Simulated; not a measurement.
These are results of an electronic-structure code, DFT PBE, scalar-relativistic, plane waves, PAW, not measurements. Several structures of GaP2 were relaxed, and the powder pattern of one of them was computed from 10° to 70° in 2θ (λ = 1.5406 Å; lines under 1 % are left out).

Cu Kα1 powder pattern (kinematic, no thermal factors).
2θ (°) (relative intensity): 19.04 (45), 27.05 (100), 30.32 (37), 34.97 (69), 38.63 (32), 40.11 (16), 43.41 (80), 44.76 (50), 46.94 (19), 49.88 (13), 53.08 (25), 56.91 (70), 59.50 (5), 62.36 (13), 63.07 (11)

**Question.** Which structure gives it?
A.

```
Ga P
1.0
     6.58636    0.00000    0.00000
     0.00000    6.58636    0.00000
     0.00000    0.00000    2.56411
Ga P
2 4
Direct
  0.00000 0.00000 0.00000
  0.50000 0.50000 0.00000
  0.11442 0.38559 0.00000
  0.38559 0.88558 0.00000
  0.88558 0.61442 0.00000
  0.61442 0.11442 0.00000
```

B.

```
Ga P
1.0
    -2.67831    2.67831    3.48310
     2.67831   -2.67831    3.48310
     2.67831    2.67831   -3.48310
Ga P
2 4
Direct
  0.25000 0.25000 0.00000
  0.75000 0.75000 0.00000
  0.64663 0.14663 0.79326
  0.14663 0.35337 0.50000
  0.35337 0.85337 0.20674
  0.85337 0.64663 0.50000
```

C.

```
Ga P
1.0
     3.25135    0.00000    0.00000
     0.00000    5.15771    0.00000
     0.00000    0.00000    7.05125
Ga P
2 4
Direct
  0.50000 0.28199 0.53569
  0.50000 0.71801 0.03569
  0.00000 0.66863 0.52211
  0.00000 0.33137 0.02211
  0.50000 0.86104 0.69298
  0.50000 0.13896 0.19298
```

**Answer.** A. Its strongest line, at 2θ = 27.05°, has d = λ/(2 sin θ) = 3.293 Å and is the (2 0 0) reflection of the conventional P4/mbm cell with a = 6.586 Å, c = 2.564 Å. The others have their strongest lines at 35.0° (B); 35.0° (C).

The cells needn't be stable.
